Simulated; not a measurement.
**HfTe2: the cell at several levels of theory**

One table from this session's results is given with a row withheld; the runs are named, their logs left out.

The runs shown are made with an electronic-structure code. PAW datasets, plane waves, zero pressure. Note: simulated data, non-magnetic, for a generated structure that need not be the stable one.

**The cell**

In-plane lattice: a = 4.646 Å, b = 4.646 Å, γ = 120.0°; thickness between the outer nuclei 3.78 Å. Near Hf stand 6 Te at 3.28 Å; near Te stand 3 Hf at 3.28 Å.

Structure file:

```xyz
3
Lattice="4.6463 0.0000 0.0000 -2.3232 4.0238 0.0000 0.0000 0.0000 18.0000" Properties=species:S:1:pos:R:3 pbc="T T F"
Hf    0.0000    0.0000    9.0000
Te    0.0000    2.6826   10.8880
Te    2.3232    1.3413    7.1120
```
Periodic in the plane only; c spans the vacuum.

Set-up of the first run:

Contents of input.yaml:

```yaml
crystal:
  lattice:
    - [4.6463252, 0.0, 0.0]
    - [-2.3231626, 4.0238356574, 0.0]
    - [0.0, 0.0, 18.0]
  atoms:
    - { symbol: Hf, position: [0.0, 0.0, 0.5] }
    - { symbol: Te, position: [0.3333333333, 0.6666666667, 0.6048877011] }
    - { symbol: Te, position: [0.6666666667, 0.3333333333, 0.3951122989] }
  periodic: [true, true, false]
kpoints:
  mp_grid: { grid: [6, 6, 1] }
hamiltonian:
  xc: pbe
scf:
  occupations: { method: fermi_dirac, width: 0.02 }
relax:
  f_tol: 0.005
  cell: {}
```

Steps of the session up to this table: Relaxation with PBE; Relaxing with r2SCAN; PBEsol: cell and atoms; LDA: cell and atoms; Relaxing with HSE06.

One of the session's tables, all rows but one given; the rest of the session is left out.

It belongs to the step «The cells side by side». 

| level | a (Å) | area (Å²/atom) |
| --- | --- | --- |
| PBE | 3.968 | 4.546 |
| r2SCAN | 4.029 | 4.687 |
| PBEsol | ? | ? |
| LDA | 3.858 | 4.298 |
| HSE06 | 4.016 | 4.655 |

Q: Estimate the row for PBEsol from the others.

The run gave: a (Å): 3.896; area (Å²/atom): 4.382. In the column «a (Å)» it lies between LDA (3.858) and PBE (3.968).

What this shows: The first relaxation changed the area by -27.1 % from the start. The area runs from LDA (least) to r2SCAN (most), a spread of 9.1 %, or 4.4 % in length if all axes shared it alike. LDA's area lies 5.5 % below PBE's.

Limits of these values: Warnings in the runs' records: band table not solved further, slab cell height set.

Wall time of the runs with 3 atoms in the input: PBEsol relaxation, 32 s; LDA relaxation, 35 s; r2SCAN relaxation, 63 s; PBE relaxation, 71 s; HSE06 relaxation, 3.7 min. They ran on one NVIDIA H100 GPU, with 2 threads of AMD EPYC 7R13 (Zen 3). The times give a sense of scale, and aren't a controlled comparison. The hosts were shared, and the program was a development build.
